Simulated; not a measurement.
# TePb (Fm-3m): optical spectrum from a Python script

Where does TePb (Fm-3m) absorb light? A script is to give an optical spectrum; the system is TePb (Fm-3m).

Program: the Python package of the program. Level of theory: DFT r2SCAN, plane waves, PAW. These are calculated values, not measurements.

**The experiment to reproduce.**

A printed reference work, monograph reports, for a bulk crystal of TePb at 4.2 K: band gap 0.19 eV (direct).

The results are compared with them further down.

## (1) The structure

The structure is cubic, space group Fm-3m (No. 225). The conventional cell has a = 6.462 Å, b = 6.462 Å, c = 6.462 Å, α = 90.00°, β = 90.00°, γ = 90.00°. Te (site symmetry m-3m) is surrounded by 6 Pb at 3.23 Å. Around Pb (site symmetry m-3m) lie 6 Te at 3.23 Å.

No structure file is read: the coordinates are typed or built in the script.

## (2) The script

Contents of run_optics.py:

```python
'''Dielectric function of TePb against photon energy.'''

import dft as az
import numpy as np

CUTOFF_EV = 650
FUNCTIONAL = 'r2SCAN'
SMEARING = 'fixed'

lattice = az.Lattice.of(
    (0.0, 3.231, 3.231),
    (3.231, 0.0, 3.231),
    (3.231, 3.231, 0.0),
)
sites = [
    ('Te', (0.5, 0.5, 0.5)),
    ('Pb', (0.0, 0.0, 0.0)),
]
xtal = az.Crystal(lattice=lattice)
for symbol, position in sites:
    xtal = xtal.atom(symbol, position)

calculation = (
    xtal.calculation()
    .pseudopotentials('paw')
    .basis(CUTOFF_EV)
    .functional(FUNCTIONAL)
    .occupations(SMEARING)
    .kpoints(6)
    .optics(energy_step=0.1, nscf_kmesh=(7, 7, 7), spectra_wanted_up_to=10)
)
done = calculation.run(threads=1, pin='off')
spectra = done.optics()
energy, filling = np.asarray(spectra.photon_energy_ev), spectra.band_filling
gapped = filling.kind == 'insulating'
eps1 = np.asarray(filling.eps1 if gapped else filling.eps1_interband)[:3].mean(axis=0)
eps2 = np.asarray(filling.eps2 if gapped else filling.eps2_interband)[:3].mean(axis=0)
print('filling:', filling.kind, '- valid up to', round(spectra.valid_up_to_ev, 2), 'eV,', spectra.n_bands, 'bands')
top = min(10, spectra.valid_up_to_ev)
# mean of xx, yy and zz; between bands only where the bands are partly filled
print('E (eV)    eps1      eps2')
for e in np.arange(0.5, top + 0.01, 0.5):
    print(f'{e:5.1f} {np.interp(e, energy, eps1):9.3f} {np.interp(e, energy, eps2):9.3f}')
if gapped:
    print('eps_inf, bands beyond those summed included:', np.round(filling.eps_inf[:3], 3))
print('f-sum electrons:', np.round(filling.get('f_sum_n_eff'), 3))
```

## (3) The input behind the calls

The package turns the script's settings into the engine's input:

```yaml
crystal:
  lattice:
    - [0.0, 3.231, 3.231]
    - [3.231, 0.0, 3.231]
    - [3.231, 3.231, 0.0]
  atoms:
    - { symbol: Te, position: [0.5, 0.5, 0.5] }
    - { symbol: Pb, position: [0.0, 0.0, 0.0] }
basis:
  ecutwfc: 650.0
kpoints:
  mp_grid:
    grid: [6, 6, 6]
hamiltonian:
  xc: r2scan
  pseudopotentials:
    kind: paw
scf:
  occupations:
    method: fixed
output:
  optics:
    de: 0.1
    nscf_kmesh:
      grid: [7, 7, 7]
    bands:
      spectra_wanted_up_to: 10.0
```

## (4) Running it

Run with:

```console
$ python run_optics.py
```

The program printed:

```text
filling: insulating - valid up to 17.74 eV, 31 bands
E (eV)    eps1      eps2
  0.5    24.423     0.000
  1.0    29.233     0.076
  1.5    44.768     7.427
  2.0    50.608    56.099
  2.5   -19.378    48.083
  3.0   -19.842    19.133
  3.5   -13.376     9.005
  4.0    -8.859     4.917
  4.5    -5.703     3.028
  5.0    -3.463     2.065
  5.5    -1.284     1.762
  6.0    -0.235     2.842
  6.5     0.750     4.688
  7.0     0.203     5.118
  7.5    -2.095     4.603
  8.0    -2.567     2.999
  8.5    -1.960     2.108
  9.0    -1.443     1.777
  9.5    -1.100     1.667
 10.0    -0.824     1.886
eps_inf, bands beyond those summed included: [23.429 23.429 23.429]
f-sum electrons: [15.633 15.633 15.633]
```

Run time: 52 s. Hardware: 1 thread of Arm Neoverse V1, shared host; peak memory 0.82 GiB.

## (5) The run's own record

The report of the run holds:

```csv
item,value
SCF cycles in all,9
k-points solved,16
plane waves,2637
bands,19
valence electrons,30
free energy (eV),-18916.67673
Fermi level (eV),8.595
"lowest empty less highest filled level on the mesh, by band count (eV)",1.017
```

## (6) Results

```
            quantity                                value
         free energy  -18916.6767 eV (-9458.3384 eV/atom)
     gap on the mesh                              1.02 eV
spectrum valid up to                             17.74 eV
```

What this shows: The spectrum is that of independent particles, from transitions between bands: no excitons. The bands solved make it valid up to 17.74 eV only. On the mesh the gap is 1.02 eV; the true edges may lie between its points. Against the measured gap of TePb, 0.19 eV (direct; 4.2 K; a printed reference work, monograph), the calculated 1.02 eV is off by +435.2 %. No excitons or temperature enter the calculation. Notes:
- Spin-orbit coupling, which matters for elements this heavy, is left out.
- Independent-particle spectra on Kohn-Sham bands hold no excitons.
